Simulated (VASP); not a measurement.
The system is TiO.

```
Ti O
1.0
     3.00943    0.00000    0.00000
    -1.50472    2.60625    0.00000
     0.00000    0.00000    2.93706
Ti O
1 1
Cartesian
  0.0000 0.0000 0.0000
  1.5047 0.8687 1.4685
```

The cell comes from a database or a generator and needn't be the stable form of this composition.

Base run:

* Program: VASP 6.6.1
* Functional: PBEsol
* Potentials or basis: VASP PAW PBE potentials, release 64 (Ti_sv, O)
* Cutoff: 520 eV
* k mesh: 7 × 7 × 6
* Occupations: gaussian, width 0.05 eV
* Spin: collinear spin, ferromagnetic start
* Starting moments: [1.0, 0.0] μB

Its results: band gap on the k mesh none (metal or under the smearing width); pressure -32.8 GPa; net moment 0.00 μB per cell.

Task: The run is repeated on the same cell with these changes: hubbard terms from none to Ti d U = 4 eV. What comes out?

Result: Band gap on the k mesh none (metal or under the smearing width); pressure -25.4 GPa; net moment 0.00 μB per cell.

Caveats: the PAW data sets were made with another functional, which shifts forces and pressure a little; the pressure on the cell as given is tens of GPa (some runs); semilocal functionals often make such compounds metallic where correlation or magnetic order opens a gap, which also shifts bond lengths (some runs).

Wall time of the runs with 2 atoms in the input: PBEsol single point, 11 s on one MPI rank of Intel Xeon 6975P-C (Granite Rapids); PBEsol+U single point, 19 s on one MPI rank of Intel Xeon Platinum 8375C (Ice Lake). Launch command: `mpirun -np 1 vasp_std > vasp.out`. This isn't a like-for-like benchmark. The hosts were shared, so the times are rough.
